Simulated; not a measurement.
# Structure relaxation of Ta3P

Computed with DFT PBE, scalar-relativistic, plane waves, PAW. Cutoff 420 eV, Γ-centred k mesh, Gaussian smearing, no spin polarisation in the final step.

The start puts Ta3P on the ReO3 structure type (Pm-3m, No. 221), with P in place of Re, Ta in place of O, at a guessed volume.

```xyz
4
Lattice="4.3963 0.0000 0.0000 0.0000 4.3963 0.0000 0.0000 0.0000 4.3963" Properties=species:S:1:pos:R:3 pbc="T T T"
Ta    2.1982    0.0000    0.0000
Ta    0.0000    2.1982    0.0000
Ta    0.0000    0.0000    2.1982
P     0.0000    0.0000    0.0000
```

Cell and atoms relax at zero pressure; the relaxation can't lower the symmetry of the start. After a coarse first stage the cell is made exact in the group found at 0.06 Å.

The zero of energy is the elements' standard structures at the same level; no fitted shifts are applied.

Q: Describe the relaxed structure.

A: It keeps Pm-3m (No. 221). The result has the ReO3 structure. Conventional cell: a = 4.620 Å. Around Ta lie 2 P at 2.31 Å; P has 6 Ta at 2.31 Å.

```xyz
4
Lattice="4.6204 0.0000 0.0000 0.0000 4.6204 0.0000 0.0000 0.0000 4.6204" Properties=species:S:1:pos:R:3 pbc="T T T"
Ta    2.3102    0.0000    0.0000
Ta    0.0000    2.3102    0.0000
Ta    0.0000    0.0000    2.3102
P     0.0000    0.0000    0.0000
```

Q: What are its volume, energy, density and gap?

A: The volume per atom is 24.66 Å³. The density is 9.66 g/cm³, the energy over the elements is 1.23 eV/atom and the gap on the 10×10×10 mesh is 0 eV (a metal).

The final run used a 10×10×10 mesh on its 4-atom cell and 0.10 eV smearing. The k mesh leaves about 4 meV/atom of noise in metals. Spin–orbit coupling is left out. Symmetry constrained the relaxation, so the result can be a saddle point. The steps took of the order of 30 core-seconds in all.

Cost: 3 runs of about 0.55 core-minutes in all, on Arm Neoverse V2 (shared hosts).